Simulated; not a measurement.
This trial cell of Mg₅O was written down by chemical analogy (P6_3/mmc, No. 194). Its size is a guess.

```xyz
12
Lattice="3.1500 0.0000 0.0000 -1.5750 2.7280 0.0000 0.0000 0.0000 22.4000" Properties=species:S:1:pos:R:3 pbc="T T T"
Mg    0.0000    1.8187   10.0800
Mg    1.5750    0.9093   12.3200
Mg    0.0000    1.8187   14.5600
Mg    1.5750    0.9093   16.8000
Mg    0.0000    1.8187    1.1200
Mg    1.5750    0.9093   21.2800
Mg    0.0000    1.8187   19.0400
Mg    1.5750    0.9093    7.8400
Mg    0.0000    1.8187    5.6000
Mg    1.5750    0.9093    3.3600
O     0.0000    0.0000   11.2000
O     0.0000    0.0000    0.0000
```

Computed with DFT PBE, scalar-relativistic, plane waves, PAW. Cutoff 420 eV, Gaussian smearing, Γ-centred meshes. Cell and atoms relax first on a coarse mesh, the cell is then made exact in the group found at 0.06 to 0.08 Å, and last on a converged mesh; the steps can't lower the symmetry of their start. No spin polarisation.

A guess keeps its type if space group and coordination stay and the shape of the cell changes little (axis ratios within about 15 %, angles within 6°); the volume may change.

**Question.** Will the relaxed cell still be of the starting type?

**Answer.** It keeps its type. The symmetry stays P6_3/mmc (No. 194). The volume per atom grows by 14.1 %, from 16.0 to 18.3 Å³. The shortest distance goes from 2.14 Å (Mg–O) to 2.20 Å (Mg–O). The ratio c/a of the conventional cell changes by a factor of 1.14. Counting neighbours within 15 % of an atom's shortest distance, the start has Mg 3/12, O 6 and the end Mg 3/12, O 6.

The last run used a 12×12×2 mesh (in the run's order of axes) for its 12-atom cell and Gaussian smearing of 0.10 eV. A later test with randomly moved atoms came back to the same energy, though modes that don't fit the test's cell weren't probed. Another cell of the same search, in P-3m1, lies 44 meV/atom lower, so this cell isn't the stable form at this level.

In counts of neighbours, a slash parts the counts of unlike sites.

Wall time of the runs with 12 atoms in the input, where recorded: PBE single point (2 runs), 11 s each; PBE cell relaxation (3 runs), 30 to 58 s each. They ran on one thread of Intel Xeon 6975P-C (Granite Rapids). Launch command: `dft run input.yaml --threads 1 --pin off --max-ram 2560MiB --backend cpu --events-out ev --progress --plain --runs-dir out`. The times give a sense of scale, and aren't a controlled comparison. The hosts were shared, so the times are rough. The program was a development build.
